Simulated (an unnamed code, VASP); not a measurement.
## Two plane-wave programs on GaSb

```xyz
4
Lattice="4.2691 0.0000 0.0000 0.0000 6.0374 0.0000 0.0000 0.0000 4.2820" Properties=species:S:1:pos:R:3 pbc="T T T"
Ga    0.0000    0.0014    0.0000
Ga    2.1345    3.0201    2.1410
Sb    0.0000    1.5080    2.1410
Sb    2.1345    4.5267    0.0000
```

The cell was built by a generator and isn't the measured one.

Alike in both runs: functional LDA; k mesh 8 × 6 × 8; occupations gaussian, width 0.01 eV; no spin polarisation.

The unnamed code relaxed the structure, and its values are those at the end. VASP's run is a single point on that final structure, the one shown.

|  | VASP | unnamed code |
| --- | --- | --- |
| version | VASP 6.6.1 | unnamed code |
| potentials or method | VASP PAW LDA potentials, release 64 (Ga_d, Sb) | scalar-relativistic, plane waves, PAW |
| plane-wave cutoff (eV) | 520 | 420 |
| valence electrons in the cell | 36 | 56 |

|  | VASP | unnamed code | unnamed code less VASP |
| --- | --- | --- | --- |
| gap on the k mesh at the Fermi level (eV) | 0.13 | 0.07 | -0.055 |
| least direct gap on the mesh (eV) | 0.13 | 0.07 | -0.055 |
| pressure (GPa) | 0.3 | 0.1 | -0.17 |

The two sets of potentials don't hold the same shells in valence.

Caveats: spin-orbit coupling is left out, which moves the levels of the heavy elements. A k mesh can miss the band edges.

Run times:

- unnamed code: 62 s of wall time on 4 threads of an AMD EPYC (Zen 3), started by `dft run input.yaml --threads 4 --pin off --max-ram 8192MiB --backend cpu --events-out ev --progress --plain --runs-dir out`.

Each run was timed once on a host shared with other jobs, which can slow it. The unnamed code's time covers its whole relaxation, of 4 steps. The unnamed code was a development build. These times show the scale of the cost.
